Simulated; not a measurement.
# Cell size: O started on a C site in diamond, HSE06

Calculated with an electronic-structure code (density functional theory, PAW, plane waves); no spin–orbit coupling unless a column names it. The same defect in supercells of different size, relaxed with PBEsol, HSE06 on those atoms. Formation energies against the elements, Fermi level at the valence top; assumed dielectric constant 5.7. The cell of about 128 atoms has the shape of the primitive cell, so its k point is another point of the crystal's zone.

| charge | atoms | k point | without corrections (eV) | monopole (eV) | alignment (eV) | corrected (eV) | moment (μB) | wall time, shared host |
| --- | --- | --- | --- | --- | --- | --- | --- | --- |
| +2 | 128 | (¼, ¼, ¼) | 1.62 | 1.63 | -0.09 | 3.16 | 0 (no spin) | 22 s on NVIDIA GB300 |
| +2 | 216 | (¼, ¼, ¼) | 1.83 | 1.34 | -0.10 | 3.07 | 0 (no spin) | 83 s on NVIDIA GB300 |
| +1 | 128 | (¼, ¼, ¼) | 2.92 | 0.41 | -0.03 | 3.30 | 1.0 | 44 s on NVIDIA GB300 |
| +1 | 216 | (¼, ¼, ¼) | 3.09 | 0.34 | -0.03 | 3.40 | 1.0 | 2.9 min on NVIDIA GB300 |
| 0 | 128 | (¼, ¼, ¼) | 5.90 | 0.00 | 0.00 | 5.90 | 0 (no spin) | 25 s on NVIDIA GB300 |
| 0 | 216 | (¼, ¼, ¼) | 6.30 | 0.00 | 0.00 | 6.30 | 0 (no spin) | 87 s on NVIDIA GB300 |

**Question.** How far do the cells differ, before and after the corrections?

**Answer.** q = +2: 0.21 eV before, 0.09 eV after; q = +1: 0.17 eV before, 0.10 eV after; q = 0: 0.40 eV. What remains can come from the overlap of the defect's states with their images, strain, the one k point and ends in slightly different structures.

The electrostatic corrections reduce the cell dependence of both charged states, but for +2 they also reverse its sign: the larger cell now gives the lower energy, whereas for +1 it still gives the higher one. The largest difference, 0.40 eV, belongs to the neutral defect, where there is no net charge to correct, so image-charge energy cannot be the whole size effect. Oxygen brings two more valence electrons than carbon. In the +2 state these are removed, while in the neutral state they probably occupy C–O antibonding orbitals, whose overlap between images and coupling to local distortion may explain the greater sensitivity.

Both cells place the single-donor level deep in the gap, but its position inherits much of the neutral state's size error. The second donor level lies so close to the valence top that a stability range for +2 is not established. Nor do the data settle the neutral ground state, since a spin-polarised solution could lie lower.
